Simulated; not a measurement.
Levels of theory for In4P3N (ordering on zincblende)

All numbers come from an electronic-structure code. (Calculated; non-magnetic; the phase may be known or hypothetical.)

An ordered 8-atom cell of In4P3N on the zincblende lattice (Amm2), relaxed with r2SCAN. The symmetry is Amm2 (No. 38, orthorhombic); conventional cell a = 4.014 Å, b = 8.062 Å, c = 11.355 Å, 22.97 Å³ an atom. N has 4 In at 2.23–2.34 Å; P has 4 In at 2.48–2.59 Å; P has 4 In at 2.49–2.55 Å; In has 2 N at 2.34 Å and 2 P at 2.59 Å; In has 1 N at 2.23 Å and 3 P at 2.54–2.55 Å; In has 4 P at 2.48–2.49 Å.

```xyz
8
Lattice="4.0138 0.0000 0.0000 0.0000 4.0311 5.6777 0.0000 -4.0311 5.6777" Properties=species:S:1:pos:R:3 pbc="T T T"
N     0.0000    0.0000    0.0075
P     2.0069   -2.0395    2.8319
P     2.0069    2.0395    2.8319
P     0.0000    0.0000    5.7106
In    2.0069    0.0000   10.1681
In    0.0000    2.2092    6.9748
In    0.0000   -2.2092    6.9748
In    2.0069    0.0000    4.2439
```

Relaxed lattice by functional, symmetry kept:

| functional | k mesh | a (Å) | b (Å) | c (Å) | volume (Å³/atom) |
| --- | --- | --- | --- | --- | --- |
| PBE | 6×4×4 | 4.054 | 8.134 | 11.465 | 23.63 |
| r2SCAN | 6×4×4 | 4.014 | 8.062 | 11.355 | 22.97 |

On this one geometry the levels give:

| level | k mesh | gap (eV) | kind | edges | least direct gap (eV) |
| --- | --- | --- | --- | --- | --- |
| PBE | 6×4×4 | none (overlap 0.07) | – | – | – |
| PBE+SOC | 6×4×4 | none (overlap 0.06) | – | – | – |
| r2SCAN | 6×4×4 | 0.03 | indirect | Γ → Γ–Z (0.20) | 0.07 |
| HSE06 | 4×2×2 | 0.13 | indirect | Γ–S (0.40) → Γ | 0.14 |

All runs use a smearing of 0.02 eV.
Wave cutoffs: 420 eV, 500 eV (r2SCAN).
Points off the special ones are mesh points or PBE's searched band edges, reused at the other levels.

HSE06 gives an indirect gap of 0.13 eV, from Γ–S (0.40 of the way from Γ) to Γ; the least direct gap is 0.14 eV at Γ. Least and direct gap differ so little that the kind isn't settled. PBE+SOC gives no gap: the lowest nominally empty band dips 0.06 eV below the top of the last filled one (its bottom at Γ–Z (0.20 of the way from Γ), the top at Γ), so the cell is a metal or semimetal at this level.

Direct and least gap lie within 0.04 eV at some levels, so the kind of gap isn't settled.

Only the levels marked +SOC include spin-orbit coupling.

The meshes of the hybrids are coarse, so their gaps aren't converged to the digits shown.

Timing: 6 timed runs behind this (inputs of 8 atoms) took 16 to 65 s of wall time each (median 33 s), on 2 threads of AMD EPYC 7R13 (Zen 3), plus one NVIDIA H100 GPU for 2 of the runs. For example: r2SCAN single point, 20 s on 2 threads; PBE band structure, 24 s on 2 threads; HSE06 single point, 43 s on one NVIDIA H100 GPU, with 2 threads; PBE relaxation, 61 s on 2 threads; r2SCAN relaxation, 65 s on 2 threads. Launch command of the longest: `dft run input.yaml --threads 2 --pin off --max-ram 20275MiB --backend cpu --events-out ev --progress --plain --runs-dir out`. Each time covers all that its run computed. The hosts were shared, so the times are rough. The program was a development build.
